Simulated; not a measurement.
Structures of Hg3Te: which is lowest?

Plane-wave DFT with scalar-relativistic PAW potentials, cutoff 420 eV, Γ-centred meshes chosen by cell and gap, Gaussian smearing with energies taken to zero width. Every cell was relaxed (cell and atoms) in a run of its own, within the symmetry of its start. Functional: PBE.

Relaxed structures (starts from databases or built by putting these elements on another compound's sites):
A. Fm-3m, 4 atoms in the computed cell, a = 7.612 Å; sites (symmetry × multiplicity) Hg -43m × 8 + m-3m × 4, Te m-3m × 4; start: built
B. I4/mmm, 4 atoms in the computed cell, a = 4.227 Å, c = 13.938 Å; sites (symmetry × multiplicity) Hg -4m2 × 4 + 4/mmm × 2, Te 4/mmm × 2; start: built
C. P6_3/mmc, 8 atoms in the computed cell, a = 8.002 Å, c = 4.210 Å; sites (symmetry × multiplicity) Hg mm2 × 6, Te -6m2 × 2; start: built

Question: Rank them by energy. Could pressure change the order?

Answer:
```csv
structure,group,E − E(lowest) (meV/atom),V (Å³/atom),gap on mesh (eV)
B,I4/mmm,0.0,31.13,0.00
C,P6_3/mmc,66,29.18,0.00
A,Fm-3m,67,27.57,0.00
```

B is lowest, 66 meV/atom under C. A is denser by 3.56 Å³/atom, so pressure favours it: ΔE/ΔV, with ΔE in eV and 1 eV/Å³ = 160.2 GPa, gives about 3.0 GPa for equal enthalpy if both cells were rigid, a rough figure since the two compress differently. Other structures may lie lower than all of these, and vibrations aren't counted.

Spin-orbit coupling is left out, which matters for the bands of heavy elements.

Cost: 3 timed runs behind this (PBE cell relaxation; inputs of 4 to 8 atoms) took 15 s to 10 min of wall time each, on one thread of Intel Xeon 6975P-C (Granite Rapids). Launch command: `dft run input.yaml --threads 1 --pin off --max-ram 2560MiB --backend cpu --events-out ev --progress --plain --runs-dir out`. The hosts were shared, and the program was a development build.
